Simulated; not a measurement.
Computed with an electronic-structure code, DFT PBE, scalar-relativistic, plane waves, PAW. Cutoff 420 eV, Γ-centred meshes of about 0.25 Å⁻¹ or finer for metals and 0.3 Å⁻¹ for insulators (2π included), Gaussian smearing. These runs have no spin polarisation.

This relaxed IrPt2 cell comes from a structure search over trial cells.

```cif
data_structure
_symmetry_space_group_name_H-M 'P4/nmm:1'
_symmetry_Int_Tables_number 129
_cell_length_a 2.7699
_cell_length_b 2.7699
_cell_length_c 11.9363
_cell_angle_alpha 90.000
_cell_angle_beta 90.000
_cell_angle_gamma 90.000
_cell_volume 91.58
loop_
_atom_site_label
_atom_site_type_symbol
_atom_site_symmetry_multiplicity
_atom_site_Wyckoff_symbol
_atom_site_fract_x
_atom_site_fract_y
_atom_site_fract_z
_atom_site_occupancy
Ir1 Ir 2 c 0.00000 0.50000 0.92332 1
Pt1 Pt 2 c 0.00000 0.50000 0.58570 1
Pt2 Pt 2 c 0.00000 0.50000 0.24194 1
```

Question: Is this structure dynamically stable?

Answer: As far as tested, yes. The phonons on a 4×4×1 q mesh of the computed 6-atom cell show no imaginary mode. (Phonon run: 12×12×4 k mesh, Gaussian smearing of 0.10 eV.) After random moves of the atoms it relaxes back. The optical modes at Γ run from 49 to 192 cm⁻¹. Ir is surrounded by 8 Ir at 2.68–2.77 Å and 4 Pt at 2.78 Å; Pt on its first site has 12 Pt at 2.77–2.84 Å; Pt on its second site has 8 Pt at 2.77–2.84 Å and 4 Ir at 2.78 Å. The phonon run warned that its eigensolver hadn't fully converged.

These runs have no spin–orbit coupling, which can matter for Ir and Pt. The cell is a metal run without spin; a magnetic state may lie lower. Phonons of metals hang on the k mesh and the smearing.

Wall-clock times, where recorded: PBE cell relaxation (6 atoms), 2 min on one thread; PBE phonon run, 23 min on 3 threads. They ran on Intel Xeon Platinum 8488C (Sapphire Rapids). Launch command of the longer: `dft run input.yaml --threads 3 --pin off --max-ram 7680MiB --backend cpu --events-out ev --progress --plain --runs-dir out`. Each time covers all that its run computed. The hosts were shared, and the program was a development build.
